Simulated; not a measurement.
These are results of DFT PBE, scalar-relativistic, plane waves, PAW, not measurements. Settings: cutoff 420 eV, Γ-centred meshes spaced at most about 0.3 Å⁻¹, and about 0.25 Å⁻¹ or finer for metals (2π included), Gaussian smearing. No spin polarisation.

Each guess is relaxed in cell and atoms at zero pressure, on a coarse mesh first where it starts far from rest and then on a converged one. The steps can't lower the symmetry of the start, but it can rise. Energies are static (0 K, no zero-point motion).

Two unrelaxed guesses for La₂Zr₂O:

A.

```xyz
5
Lattice="4.1517 0.0000 0.0000 -2.0758 3.5955 0.0000 0.0000 0.0000 8.1185" Properties=species:S:1:pos:R:3 pbc="T T T"
La    0.0000    0.0000    5.7279
La    0.0000    0.0000    2.3907
Zr    2.0759    1.1985    4.0593
Zr    0.0000    2.3970    0.0000
O     2.0759    1.1985    0.0000
```

B.

```xyz
5
Lattice="4.3007 0.0000 0.0000 0.0000 4.3007 0.0000 0.0000 0.0000 6.2248" Properties=species:S:1:pos:R:3 pbc="T T T"
La    0.0000    2.1504    0.0000
La    2.1504    0.0000    0.0000
Zr    2.1504    2.1504    4.2579
Zr    2.1504    2.1504    1.9668
O     2.1504    2.1504    0.0000
```

**Question.** Which guess leads to the lower structure, and by how much?

**Answer.** A ends lower, by 1.02 eV/atom. A: P-6m2 at 24.2 Å³/atom → P-6m2 at 26.3 Å³/atom; B: P4/mmm at 23.0 Å³/atom → P4/mmm at 33.8 Å³/atom. Counting La or Zr atoms around O (for each partner element, those within 1.25 times its shortest distance or 1.15 times the sum of covalent radii, where it is the nearest in units of that sum or under 1.3), the end of A has O 3 and the end of B has O 6. End of A. Conventional cell: a = 3.558 Å, c = 11.998 Å. La is surrounded by 3 Zr at 3.38 Å, 6 La at 3.56 Å, 3 O at 3.90 Å and 3 Zr at 3.90 Å; Zr on its first site is surrounded by 6 La at 3.38 Å and 6 Zr at 3.56 Å; O has 3 Zr at 2.05 Å, 6 O at 3.56 Å and 6 La at 3.90 Å; 1 more site not described. End of B. Conventional cell: a = 5.031 Å, c = 6.684 Å. La has 2 O at 2.52 Å, 4 Zr at 3.34 Å and 4 La at 3.56 Å; Zr is surrounded by 1 O at 2.20 Å, 1 Zr at 2.29 Å and 4 La at 3.34 Å; O has 2 Zr at 2.20 Å and 4 La at 2.52 Å.

Ends held by symmetry can be saddle points. Neither end is the lowest form computed: that has space group P-3m1 (No. 164) and lies 129 meV/atom below the better end. Some candidate types were left out of the draw beforehand, so a known form may be missing.
